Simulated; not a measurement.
Theory: DFT PBE, scalar-relativistic, plane waves, PAW. All cells share a 420 eV cutoff and Γ-centred k meshes spaced about 0.3 Å⁻¹ or finer (0.25 for metals, 2π included). No spin polarisation.

Formation energies are uncorrected and refer to the elements' standard structures at the same level.

All energies are static (0 K, no zero-point motion). Kohn–Sham gaps at this level usually fall short of measured ones. The reference form of S is held partly by dispersion forces, which this level lacks.

The competitors are the elements and 10 reference phases of this chemical system (from databases or known types, among them Cd2S, CdS, CdS2, Zn3Cd, Zn3CdS4, ZnCd3S4, ZnCdS2, ZnS), relaxed at the same level; other known phases may be missing.

Question: Find a crystal containing Zn, Cd and S that lies within 0.1 eV/atom of the hull of database phases or under it, with a gap near 1.7 eV.

Answer: Zn3CdS4, space group Pmn2_1 (No. 31), at -0.773 eV/atom against the elements, with a gap of 1.74 eV on its mesh. Around Zn on a site of symmetry 1 lie 4 S at 2.36–2.38 Å; Zn on a site of symmetry m is surrounded by 4 S at 2.35–2.37 Å; Cd is surrounded by 4 S at 2.55–2.56 Å; S on a site of symmetry 1 is surrounded by 3 Zn at 2.35–2.37 Å and 1 Cd at 2.55 Å; 2 more sites not described.

```cif
data_structure
_symmetry_space_group_name_H-M 'Pmn2_1'
_symmetry_Int_Tables_number 31
_cell_length_a 7.8604
_cell_length_b 6.8033
_cell_length_c 6.4356
_cell_angle_alpha 90.000
_cell_angle_beta 90.000
_cell_angle_gamma 90.000
_cell_volume 344.16
loop_
_atom_site_label
_atom_site_type_symbol
_atom_site_symmetry_multiplicity
_atom_site_Wyckoff_symbol
_atom_site_fract_x
_atom_site_fract_y
_atom_site_fract_z
_atom_site_occupancy
Zn1 Zn 4 b 0.75089 0.66431 0.50050 1
Zn2 Zn 2 a 0.00000 0.17390 0.50182 1
Cd1 Cd 2 a 0.50000 0.16457 0.50270 1
S1 S 4 b 0.23705 0.34181 0.36759 1
S2 S 2 a 0.00000 0.83892 0.40042 1
S3 S 2 a 0.50000 0.81143 0.36887 1
```

The lowest competing mixture:

```tsv
phase	space group	source	share of atoms	ΔE_f (eV/atom)
CdS	P6_3mc (No. 186)	COD	0.2500	-0.660
ZnS	F-43m (No. 216)	COD	0.7500	-0.822
```

The candidate lies 8 meV/atom above it (9 meV/atom from unrounded values). The candidate matches no cell in the subsets of the Crystallography Open Database and the Materials Project at hand. That margin is within the range where metastable phases are often made. Phonons aren't part of this comparison. The answer needn't be unique; the calculation gave this one.
